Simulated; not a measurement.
Input

```yaml
crystal:
  lattice:
    - [4.4930559879, 0.0, 0.0]
    - [-2.246527994, 3.8911006262, 0.0]
    - [0.0, 0.0, 4.9923929853]
  atoms:
    - { symbol: Se, position: [0.2178291901, 1.0, 0.3333333333] }
    - { symbol: Se, position: [1.0, 0.2178291901, 0.6666666667] }
    - { symbol: Se, position: [0.7821708099, 0.7821708099, 0.0] }
hamiltonian:
  xc: r2scan
  pseudopotentials:
    kind: paw
    paw:
      Se: "pseudopotentials/Se.paw"
basis:
  ecutwfc: 500
  fft_grid_basis: typed
kpoints:
  mp_grid: { grid: [8, 8, 6], shift: [0, 0, 0] }
magnetization:
  spin_polarized: false
scf:
  occupations: { method: fermi_dirac, width: 0.05 }
```

and its output:

```
Engine: dft, x86_64-unknown-linux-gnu
Pseudopotentials: kind: paw
Pseudopotential: Se, paw, valence charge 16, recommended cutoff 500 eV (meta_gga) 
Functional definition: r2SCAN
  parameter k0 = 0.174
  parameter k1 = 0.065
  parameter a1 = 4.9479
  exchange = r2scan_x(k0 = k0, k1 = k1, a1 = a1)
  correlation = r2scan_c
Crystal: 3 atoms, lattice volume = 87.282 Å³
Basis set: ecut = 500 eV, 2209 PW (Γ), exchange–correlation on 144×144×160 points (64 copies of the dense FFT grid, shifted against one another)
Bands: 28, of which v1, the nominal top of the filled ones, is band 24 counted from 1 (23 counted from 0)
Symmetry: 6 space group operations
Space group: P3121 (ITA 152), of the structure as read, at distance tolerance 4.4e-5 Å
k-points: 50 of 384 (time reversal used)
Non-local potential: Se, projectors of the file, l = 0: 2, l = 1: 2, l = 2: 3, l = 3: 1
PAW form: soft (Blöchl's): semilocal exchange-correlation on the pseudo side does not see the compensation charge
PAW frozen core: Se, regenerated for the run's functional (the file was generated under x = pbe(κ = 0.804, μ = 0.2195149727645171), c = pbe(β = 0.06672455060314922))
PAW one-centre angular grid: Se, 590 points (default); XC on 160 Gauss nodes
Initial density: superposition of atomic densities (neutral atoms: chi_scale 0, normalization atom), corrected by the library's trained network
Initial wavefunctions: pseudopotential atomic-orbital guess
Functional: x = r2scan, c = r2scan; τ floored in thin density (d = 2e-4 eV/Å³)
SCF iter   1: F=—  HF=-16434.371017 eV  |F-HF|=—  |Δ(HF+E_count)|=         —  Δρ=2.84e-3  dr2=4.66e-3  dr2_τ=9.26e-3  ethr=1.77e-3  ⟨swp⟩=6.0  Hψ=5864  notcnv=0
SCF iter   2: F=—  HF=-16434.379134 eV  |F-HF|=—  |Δ(HF+E_count)|=   8.12e-3  Δρ=1.75e-3  dr2=1.63e-3  dr2_τ=3.33e-5  ethr=9.72e-6  ⟨swp⟩=2.0  Hψ=3200  notcnv=0
SCF iter   3: F=—  HF=-16434.379663 eV  |F-HF|=—  |Δ(HF+E_count)|=   5.30e-4  Δρ=6.45e-4  dr2=2.31e-4  dr2_τ=4.75e-6  ethr=3.40e-6  ⟨swp⟩=2.0  Hψ=1693  notcnv=0
SCF iter   4: F=—  HF=-16434.379793 eV  |F-HF|=—  |Δ(HF+E_count)|=   1.29e-4  Δρ=1.05e-4  dr2=9.62e-6  dr2_τ=2.66e-7  ethr=4.81e-7  ⟨swp⟩=2.0  Hψ=1850  notcnv=0
SCF iter   5: F=—  HF=-16434.379799 eV  |F-HF|=—  |Δ(HF+E_count)|=   6.50e-6  Δρ=1.83e-5  dr2=3.47e-7  dr2_τ=7.04e-9  ethr=2.00e-8  ⟨swp⟩=2.0  Hψ=1850  notcnv=0
SCF iter   6: F=-16434.379799 eV  HF=-16434.379799 eV  |F-HF|=1.05e-8  |Δ(HF+E_count)|=   2.27e-7  Δρ=3.14e-6  dr2=8.53e-9  dr2_τ=2.53e-10  ethr=2.08e-10  ⟨swp⟩=3.0  Hψ=3518  notcnv=0
SCF 1 converged in 6 iterations: F = -16434.379799 eV  dr2 = 8.53e-9
SCF converged after 6 iterations
Free energy (F): -16434.379799 eV
Harris-Foulkes:  -16434.379799 eV  (|F-HF|=1.05e-8)
Internal energy: -16434.379799 eV  (E = F + TS)
E sigma→0 (E₀):  -16434.379799 eV
Entropy (-TS):   -0.000000 eV (-0.000 meV/atom)
Fermi energy:    6.447246 eV
--- Per-component energies (eV) ---
  E_band       = -1305.847921
  E_kinetic    = 351.160980
  E_local      = -8009.884647  (includes V_loc(G=0)·N_el)
  E_nonlocal   = -1781.807598
  E_hartree    = 3908.570177
  E_xc         = -292.169941
  E_vxc        = -314.208572  (∫ρ·V_xc dr)
  E_paw        = -5777.478947  (= ΣΔE_a)
  E_vpaw       = 615.833855  (= ΣTr[D̂ρ^β])
  E_aug_tail   = -0.000630  (compensation charges beyond the density's cutoff)
  E_vtau       = 15.920111  (kinetic-family band-sum trace: ∫τ·v_τ [+ j·A + Jᵃ·Aᵃ] dr)
  E_ewald      = -4827.474883
  E_core_change = -5.294311  (= ΣΔE_core)
  E_smearing   = -0.000000  (= −TS)
  E_closure    = -0.000000  (closes the sum)
  Σ components = -16434.379799   (vs F -16434.379799, Δ=0.00e0)
```

Run time: the run behind this (3 atoms in its input) took 20 s of wall time on one thread (processor not recorded). The program was a development build.
